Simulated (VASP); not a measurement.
YN:

```
Y N
1.0
    -0.09587    2.53785    2.53785
     2.53785   -0.09587    2.53785
     2.53785    2.53785   -0.09587
Y N
1 1
Direct
  0.99641 0.99641 0.99641
  0.25359 0.25359 0.25359
```

The cell was built by a generator and needn't be a form met in nature.

The cell isn't the ideal one: shear_111 strain -5.5%.

Base run:

```yaml
Program: VASP 6.6.1
Functional: r2SCAN
Potentials_or_basis: VASP PAW PBE potentials, release 64 (Y_sv, N)
Cutoff: 520 eV
k_mesh: 8 × 8 × 8
Occupations: gaussian, width 0.01 eV
Spin: no spin polarisation
```

Its results: band gap on the k mesh 2.60 eV, direct; pressure 7.1 GPa; largest force 0.011 eV/Å.

Problem. The run is repeated on the same cell with these changes: functional from r2SCAN to HSE06; k mesh from 8 × 8 × 8 to 6 × 6 × 6. What comes out?

Solution. Band gap on the k mesh 3.19 eV, indirect (least direct gap 3.33 eV); pressure 5.7 GPa; largest force 0.016 eV/Å.

Several settings changed at once, so the effect can't be laid on one alone.

Caveats: the PAW data sets were made with another functional, which shifts forces and pressure a little.

A k mesh can miss the band edges.

Wall times with 2 atoms in the input: r2SCAN single point, 63 s; HSE06 single point, 70 min. They ran on one MPI rank of Intel Xeon 6975P-C (Granite Rapids). Launch command: `mpirun -np 1 vasp_std > vasp.out`. This isn't a like-for-like benchmark. The hosts were shared with other jobs, which can slow a run.
